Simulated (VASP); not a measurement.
# SnGe in VASP 6.6.1, relaxation

INCAR

```
LREAL = .FALSE.
EDIFF = 1E-7
ISIF = 3
IBRION = 2
PREC = Accurate
ISMEAR = 0
GGA = CA
LWAVE = .FALSE.
NELM = 79
NBANDS = 21
SIGMA = 0.2
ENCUT = 600
LASPH = .TRUE.
EDIFFG = -5E-3
LCHARG = .FALSE.
NSW = 40
```

KPOINTS

```
KPOINTS created by Atomic Simulation Environment
0
Gamma
6 6 6
0 0 0
```

POSCAR

```
Sn Ge
 1.0000000000000000
     0.0000000000000000    3.1091231586591657    3.1091231586591657
     3.1091231586591657    0.0000000000000000    3.1091231586591657
     3.1091231586591657    3.1091231586591657    0.0000000000000000
 Sn  Ge
   1   1
Cartesian
  0.0000000000000000  0.0000000000000000 -0.0000000000000000
  1.5545615793295828  1.5545615793295828  1.5545615793295828
```

The recommended LDA PAW datasets give the neutral cell 28 valence electrons.

Command

```
mpirun -np 1 vasp_std
```

Question: How does this run end, and what does it give?

Answer: It converged. Results: relaxed cell vector lengths 4.288, 4.288, 4.288 Å; relaxed cell volume 55.75 Å³.

OSZICAR

```
N       E                     dE             d eps       ncg     rms          rms(c)
DAV:   1     0.226418490001E+03    0.22642E+03   -0.15609E+04   707   0.290E+03
DAV:   2     0.266486593212E+02   -0.19977E+03   -0.19427E+03   672   0.635E+02
DAV:   3    -0.809367134922E+01   -0.34742E+02   -0.34506E+02   772   0.168E+02
DAV:   4    -0.963803533712E+01   -0.15444E+01   -0.15435E+01   777   0.391E+01
DAV:   5    -0.967881892631E+01   -0.40784E-01   -0.40782E-01   869   0.651E+00    0.308E+00
DAV:   6    -0.955885995309E+01    0.11996E+00   -0.10718E-01   925   0.320E+00    0.174E+00
DAV:   7    -0.951606832018E+01    0.42792E-01   -0.74970E-02   697   0.223E+00    0.292E-01
DAV:   8    -0.951511472971E+01    0.95359E-03   -0.91137E-03   772   0.112E+00    0.871E-02
DAV:   9    -0.951525422935E+01   -0.13950E-03   -0.78343E-04   767   0.264E-01    0.437E-02
DAV:  10    -0.951526838894E+01   -0.14160E-04   -0.80098E-05   935   0.118E-01    0.819E-03
...
DAV:   5    -0.956665003770E+01    0.39659E-06   -0.86320E-07   899   0.129E-02    0.235E-03
DAV:   6    -0.956665002689E+01    0.10801E-07   -0.60840E-08   436   0.326E-03
   6 F= -.95666500E+01 E0= -.95644824E+01  d E =-.269870E-04
       N       E                     dE             d eps       ncg     rms          rms(c)
DAV:   1    -0.956666525502E+01   -0.15217E-04   -0.26383E-04   812   0.277E-01    0.224E-02
DAV:   2    -0.956665278508E+01    0.12470E-04   -0.18515E-05   869   0.764E-02    0.106E-02
DAV:   3    -0.956664942272E+01    0.33624E-05   -0.72629E-06   892   0.426E-02    0.238E-03
DAV:   4    -0.956664918914E+01    0.23357E-06   -0.50810E-07   742   0.110E-02    0.779E-04
DAV:   5    -0.956664917773E+01    0.11414E-07   -0.19851E-08   361   0.213E-03
   7 F= -.95666492E+01 E0= -.95644785E+01  d E =-.261378E-04
```

| ionic step | ΔE (meV/atom) | volume (Å³) | largest force (eV/Å) | pressure (GPa) | electronic steps |
| --- | --- | --- | --- | --- | --- |
| 1 | 0.0 | 60.11 | 0.000 | -3.50 | 13 |
| 2 | -23.5 | 54.58 | 0.000 | 1.22 | 9 |
| 3 | -25.7 | 55.73 | 0.000 | -0.07 | 8 |
| 4 | -25.7 | 55.64 | 0.000 | 0.13 | 6 |
| 5 | -25.7 | 55.82 | 0.000 | -0.16 | 6 |
| 6 | -25.7 | 55.74 | 0.000 | 0.03 | 6 |
| 7 | -25.7 | 55.75 | 0.000 | -0.02 | 5 |

On sound settings the LDA relaxation ends at 55.75 Å³.

The VASP run behind this (2 atoms in its input) needed 38 s of wall time on one MPI rank of Intel Xeon 6975P-C. The host was shared with other jobs.
